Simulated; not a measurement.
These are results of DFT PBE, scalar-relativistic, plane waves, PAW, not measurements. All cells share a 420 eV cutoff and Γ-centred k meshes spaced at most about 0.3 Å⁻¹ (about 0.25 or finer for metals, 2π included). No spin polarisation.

Temperature and zero-point effects are left out.

Two relaxed structures of Sn₃Te₂O:

A.

```
CELL_PARAMETERS angstrom
4.26114 0.00000 0.00000
0.00000 4.50141 0.00000
0.00000 0.00000 8.80906
ATOMIC_POSITIONS crystal
Sn 0.00000 0.50000 0.10520
Sn 0.00000 0.50000 0.75301
Sn 0.50000 0.50000 0.43105
Te 0.50000 0.00000 0.03643
Te 0.00000 0.00000 0.50417
O 0.50000 0.50000 0.67015
```

B.

```
CELL_PARAMETERS angstrom
6.89096 0.00000 0.00000
-3.44548 5.96774 0.00000
0.00000 0.00000 4.48849
ATOMIC_POSITIONS crystal
Sn 0.00000 0.31888 0.00000
Sn 0.31888 0.00000 0.00000
Sn 0.68112 0.68112 0.00000
Te 0.33333 0.66667 0.50000
Te 0.66667 0.33333 0.50000
O 0.00000 0.00000 0.00000
```

Question: Which is lower in energy, and by how much?

Answer: They are level within the accuracy (3 meV/atom apart, with A the lower in these runs). A has space group Pmm2 (No. 25), 28.2 Å³/atom and no gap on its mesh; B has space group P-62m (No. 189), 30.8 Å³/atom and no gap. Counting O or Te atoms around Sn (for each partner element, those within 1.25 times its shortest distance or 1.15 times the sum of covalent radii, where it is the nearest in units of that sum or under 1.3; a slash parts the counts of unlike sites), A has Sn 4/5 and B has Sn 5. Both come from invented guesses. The lowest form computed isn't among them: it has space group P4/nmm (No. 129), 32.3 Å³/atom and lies 71 meV/atom below the best shown.

The k mesh leaves some 4 meV/atom of noise in the energy of each metallic cell. Weakly bound directions are ill-defined at this level, which has no dispersion term (Pmm2), and this can change margins and order among such cells. Spin–orbit coupling, which can matter for Te, is left out. The zero gap of Pmm2, P-62m may come from the functional, which often closes small gaps. Cells relaxed within their symmetry can be saddle points. Some types were kept out of the candidates beforehand, so the set may lack a known form.
